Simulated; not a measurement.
# SrHgO2: the cost of one run

Program: an electronic-structure code. Level of theory: DFT PBE, scalar-relativistic, plane waves, PAW. These are calculated values, not measurements.

**1. The system as given**

The structure is trigonal, space group R-3m (No. 166). The conventional cell has a = 3.848 Å, b = 3.848 Å, c = 19.125 Å, α = 90.00°, β = 90.00°, γ = 120.00°. Around Sr (site symmetry -3m) lie 6 O at 2.53 Å. Hg (site symmetry -3m) is surrounded by 2 O at 1.98 Å. O (site symmetry 3m) is surrounded by 1 Hg at 1.98 Å and 3 Sr at 2.53 Å.

Coordinates:

```cif
data_structure
_symmetry_space_group_name_H-M 'P 1'
_symmetry_Int_Tables_number 1
_cell_length_a 6.7512
_cell_length_b 6.7512
_cell_length_c 6.7512
_cell_angle_alpha 33.117
_cell_angle_beta 33.117
_cell_angle_gamma 33.117
_cell_volume 81.75
loop_
_atom_site_label
_atom_site_type_symbol
_atom_site_fract_x
_atom_site_fract_y
_atom_site_fract_z
_atom_site_occupancy
Sr1 Sr 0.50000 0.50000 0.50000 1
Hg1 Hg 0.00000 0.00000 0.00000 1
O1 O 0.10368 0.10368 0.10368 1
O2 O 0.89632 0.89632 0.89632 1
```

The structure comes from the Materials Project (structure only).

(A quick probe on a coarse mesh, which set the mesh and smearing, is not shown.)

**3. Relaxing cell and atoms**

The input, input.yaml:

```yaml
crystal:
  lattice:
    - [1.9240260904, 1.1108369812, 6.3751584282]
    - [-1.9240260904, 1.1108369812, 6.3751584282]
    - [0.0, -2.2216739625, 6.3751584282]
  atoms:
    - { symbol: Sr, position: [0.5, 0.5, 0.5] }
    - { symbol: Hg, position: [0.0, 0.0, 0.0] }
    - { symbol: O, position: [0.10367943, 0.10367943, 0.10367943] }
    - { symbol: O, position: [0.89632057, 0.89632057, 0.89632057] }
basis:
  ecutwfc: 420
kpoints:
  mp_grid: { grid: [9, 9, 9] }
hamiltonian:
  xc: pbe
scf:
  occupations: { method: gaussian, width: 0.02 }
output:
  forces: true
  stress: true
  eigenvalues: true
relax:
  adjacent_minimum: "off"
  f_tol: 0.005
  max_steps: 80
  cell: { stress_tol: 0.05 }
```

Command:

```console
> dft run input.yaml --threads 1 --pin off --max-ram 3072MiB --backend cpu --events-out ev --progress --plain --runs-dir out
```

**Question.** How long does this run take on 1 thread of an x86-64 CPU, shared host, and how much memory does it need?

About 48 s, with a peak of 0.6 GiB.
